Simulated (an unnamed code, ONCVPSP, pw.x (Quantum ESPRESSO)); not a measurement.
Equation-of-state test of one ONCV potential (copper (Cu))

Cu, optimised norm-conserving Vanderbilt (ONCV), made with ONCVPSP 4.0.1.1 (patched build) (PBEsol, scalar-relativistic). Core [Ne], reference 3s2 3p6 3d10 4s1. Waves: 3s+4s: rc 1.30 bohr, ncon 4, nbas 7, qcut 10 1/bohr, 2 projectors; 3p: rc 1.05 bohr, ncon 4, nbas 7, qcut 11.6 1/bohr, 2 projectors, debl 1.6 Ha; 3d: rc 1.45 bohr, ncon 3, nbas 8, qcut 9.3 1/bohr, 2 projectors, debl 2.6 Ha. Local part: polynomial inside 0.75 bohr (lpopt 5, dvloc0 2 Ha). Core correction: polynomial model core, fcfact 0.55.

In the p channel the program set the typed energies aside and used -2.646, 0.250 Ha.

Atomic tests: cutoffs needed: 46 Ha and 55 Ha (the cutoffs (Ha) at which the residual kinetic energy of the hardest occupied pseudo-wave falls to 1 and 0.1 mHa per electron); ghost test: no bound ghost flagged; no localised positive-energy state flagged; configuration tests: 1 of 4 tests not solved or not reliable.

Crystal test: bcc Cu in pw.x 7.5, no spin, 16³ k-points, Fermi–Dirac smearing 0.01 Ry, cutoffs 130/520 Ry. The reference is all-electron LAPW (unnamed code) with the same functional, mesh and smearing; V0 and B0 come from Birch–Murnaghan fits to the pressures at five volumes. Errors are pseudo minus all-electron; Δ is the rms difference of the E(V) curves that follow from these fits, minima aligned, over ±6 % about the mean V0. Mesh and smearing are coarse, so the numbers serve the comparison and aren't converged zero-temperature values; the lattice is a test structure that the element need not adopt.

```json
{"V (Å³/atom)": "10.804", "P all-electron (GPa)": "9.48", "P pseudo (GPa)": "126.54"}
{"V (Å³/atom)": "11.089", "P all-electron (GPa)": "4.31", "P pseudo (GPa)": "109.50"}
{"V (Å³/atom)": "11.373", "P all-electron (GPa)": "-0.14", "P pseudo (GPa)": "105.51"}
{"V (Å³/atom)": "11.657", "P all-electron (GPa)": "-3.97", "P pseudo (GPa)": "88.74"}
{"V (Å³/atom)": "11.942", "P all-electron (GPa)": "-7.25", "P pseudo (GPa)": "80.06"}
```

All-electron: a0 = 2.833 Å (V0 = 11.36 Å³/atom), B0 = 165.5 GPa.

Pseudopotential: converged, but broken (pressure over 100 GPa off). The pressure does not cross zero within the volumes sampled, so no fit is given. Atomic configuration tests: 1 of 4 tests not solved or not reliable. A pressure error of this size marks a broken potential; the numbers have no physical meaning.

Q: At the middle volume, how do free energy and pressure move when the wave cutoff is lowered (ecutrho kept at four times it)?

A:

```
cutoff (Ry)  shift of F (meV/atom)  shift of P (GPa)
         58               +13089.8           -746.99
         78                +7386.1           -294.56
        104                 +316.4           -180.01
```

Input at the middle volume:

```
&control
  calculation='scf', prefix='x', pseudo_dir='./', outdir='./tmp', tstress=.true., disk_io='low'
/
&system
  ibrav=0, nat=1, ntyp=1, ecutwfc=130, ecutrho=520, nbnd=18,
  occupations='smearing', smearing='fd', degauss=0.01
/
&electrons
  conv_thr=1e-09, mixing_beta=0.4, electron_maxstep=70
/
ATOMIC_SPECIES
Cu 1.0 Cu.UPF
CELL_PARAMETERS angstrom
  -1.41667974 1.41667974 1.41667974
  1.41667974 -1.41667974 1.41667974
  1.41667974 1.41667974 -1.41667974
ATOMIC_POSITIONS crystal
Cu 0.0000 0.0000 0.0000
K_POINTS automatic
16 16 16 0 0 0
```

```bash
pw.x < Cu.scf.in > Cu.scf.out
```

Lines of the output:

```
Message from routine setup:
     using ibrav=0 with symmetry is DISCOURAGED, use correct ibrav instead
     lattice parameter (alat)  =       4.6369  a.u.
     unit-cell volume          =      76.7488 (a.u.)^3
     number of electrons       =        19.00
     number of Kohn-Sham states=           18
     kinetic-energy cutoff     =     130.0000  Ry
     charge density cutoff     =     520.0000  Ry
     scf convergence threshold =      1.0E-09
     Exchange-correlation= PBESOL
     number of k points=   145  Fermi-Dirac smearing, width (Ry)=  0.0100
     iteration #  1     ecut=   130.00 Ry     beta= 0.40
     total energy              =    -398.77866317 Ry
     estimated scf accuracy    <       0.41266664 Ry
     iteration #  2     ecut=   130.00 Ry     beta= 0.40
     total energy              =    -398.90529441 Ry
     estimated scf accuracy    <       0.13145745 Ry
     iteration #  3     ecut=   130.00 Ry     beta= 0.40
     total energy              =    -398.92453548 Ry
     estimated scf accuracy    <       0.00243207 Ry
     iteration #  4     ecut=   130.00 Ry     beta= 0.40
     total energy              =    -398.92527799 Ry
     estimated scf accuracy    <       0.00073377 Ry
     iteration #  5     ecut=   130.00 Ry     beta= 0.40
     total energy              =    -398.92528374 Ry
     estimated scf accuracy    <       0.00010201 Ry
     iteration #  6     ecut=   130.00 Ry     beta= 0.40
     total energy              =    -398.92530145 Ry
     estimated scf accuracy    <       0.00000270 Ry
     iteration #  7     ecut=   130.00 Ry     beta= 0.40
     total energy              =    -398.92530187 Ry
     estimated scf accuracy    <       0.00000005 Ry
     iteration #  8     ecut=   130.00 Ry     beta= 0.40
     total energy              =    -398.92530188 Ry
     estimated scf accuracy    <          2.5E-09 Ry
     iteration #  9     ecut=   130.00 Ry     beta= 0.40
     the Fermi energy is    17.5724 ev
!    total energy              =    -398.92530188 Ry
     estimated scf accuracy    <          2.5E-10 Ry
     smearing contrib. (-TS)   =      -0.00162899 Ry
     The total energy is F=E-TS. E is the sum of the following terms:
     one-electron contribution =    -211.38200036 Ry
     hartree contribution      =     117.42032588 Ry
     xc contribution           =     -59.59476185 Ry
     ewald contribution        =    -245.36723656 Ry
     convergence has been achieved in   9 iterations
          total   stress  (Ry/bohr**3)                   (kbar)     P=     1055.08
```

The run at the middle volume (145 k-points, 9 iterations) took about 70 s on one core of a shared host (Neoverse-V1, 32 threads, 247 GiB, load 13).
